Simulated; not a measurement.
Computed with an electronic-structure code, DFT PBE, scalar-relativistic, plane waves, PAW. Settings: cutoff 420 eV, Γ-centred meshes spaced at most about 0.3 Å⁻¹ (2π included), Gaussian smearing. No spin polarisation.

Each guess is relaxed in cell and atoms at zero pressure, on a coarse mesh first where it starts far from rest and then on a converged one. The steps can't lower the symmetry of the start, but it can rise. Energies are static (0 K, no zero-point motion).

Two unrelaxed guesses for Lu₂NF₃:

Guess 1.

```yaml
crystal:
  lattice:
    - [3.39803, 0.00000, 0.00000]
    - [0.00000, 3.39803, 0.00000]
    - [0.00000, 0.00000, 7.41588]
  atoms:
    - { symbol: Lu, position: [0.50000, 0.00000, 0.73918] }
    - { symbol: Lu, position: [0.00000, 0.50000, 0.26082] }
    - { symbol: N, position: [0.50000, 0.50000, 0.00000] }
    - { symbol: F, position: [0.50000, 0.00000, 0.38228] }
    - { symbol: F, position: [0.00000, 0.50000, 0.61772] }
    - { symbol: F, position: [0.00000, 0.00000, 0.00000] }
```

Guess 2.

```yaml
crystal:
  lattice:
    - [4.24509, 0.00000, 0.00000]
    - [-2.12254, 3.67635, 0.00000]
    - [0.00000, 0.00000, 6.77949]
  atoms:
    - { symbol: Lu, position: [0.33333, 0.66667, 0.25534] }
    - { symbol: Lu, position: [0.66667, 0.33333, 0.74466] }
    - { symbol: N, position: [0.00000, 0.00000, 0.00000] }
    - { symbol: F, position: [0.33333, 0.66667, 0.64572] }
    - { symbol: F, position: [0.66667, 0.33333, 0.35428] }
    - { symbol: F, position: [0.00000, 0.00000, 0.50000] }
```

**Question.** Which guess leads to the lower structure, and by how much?

**Answer.** Guess 1 ends lower, by 60 meV/atom. Guess 1: P-4m2 at 14.3 Å³/atom → P-4m2 at 14.1 Å³/atom; Guess 2: P-3m1 at 17.6 Å³/atom → P-3m1 at 12.3 Å³/atom. Counting F or N atoms around Lu (for each partner element, those within 1.25 times its shortest distance or 1.15 times the sum of covalent radii, where it is the nearest in units of that sum or under 1.3; a plus sign parts groups by distance over the sum of covalent radii), the end of guess 1 has Lu 5 and the end of guess 2 has Lu 6+3. End of guess 1. Conventional cell: a = 3.908 Å, c = 5.546 Å. Lu has 3 F at 2.14–2.24 Å and 2 N at 2.24 Å; N has 4 Lu at 2.24 Å; around F on a site of symmetry -4m2 lie 4 Lu at 2.24 Å; 1 more site not described. End of guess 2. Conventional cell: a = 3.638 Å, c = 6.452 Å. Around Lu lie 3 F at 2.19 Å, 3 N at 2.51 Å and 3 F at 2.80 Å; around N lie 6 Lu at 2.51 Å and 6 F at 2.89 Å; F on a site of symmetry 3m has 3 Lu at 2.19 Å, 3 F at 2.44 Å and 3 N at 2.89 Å; 1 more site not described.

Ends held by symmetry can be saddle points. Neither end is the lowest form computed: that has space group P2_1 (No. 4) and lies 165 meV/atom below the better end. Some types were kept out of the candidates beforehand, so the set may lack a known form.
